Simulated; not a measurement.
BaO in the rocksalt structure

The computed numbers are results of PBE, scalar-relativistic (no spin polarisation) in a plane-wave PAW code at 420 eV, Γ-centred 8×8×8 mesh, 0.05 eV Gaussian smearing. The datasets are the program's generated set soft_2.

```xyz
4
Lattice="0.0000 2.7868 2.7868 2.7868 0.0000 2.7868 5.5736 5.5736 0.0000" Properties=species:S:1:pos:R:3 pbc="T T T"
Ba    2.7868    2.7868    2.7868
O     0.0000    0.0000    0.0000
Ba    5.5736    5.5736    2.7868
O     2.7868    2.7868    0.0000
```

The compound is reported in the structure type of the start.

The cell above (space group Fm-3m at a tolerance of 0.05 Å) comes from a relaxation within its symmetry on a finer mesh. All atoms were then moved at random (spread 0.10 Å) and the cell was relaxed without symmetry.

Problem. What does it relax into?

Solution. It returns: the energy ends within 0.1 meV/atom of the undisturbed cell and space group Fm-3m is found again (tolerance 0.05 Å). The test covers only distortions that fit this cell.

 Spin–orbit coupling, which matters for such heavy elements, is left out.

Wall times with 4 atoms in the input, where recorded: PBE single point, 2.6 s; PBE cell relaxation, 1.7 min. They ran on 2 threads of Arm Neoverse V2. This isn't a like-for-like benchmark. The hosts were shared, and the program was a development build.
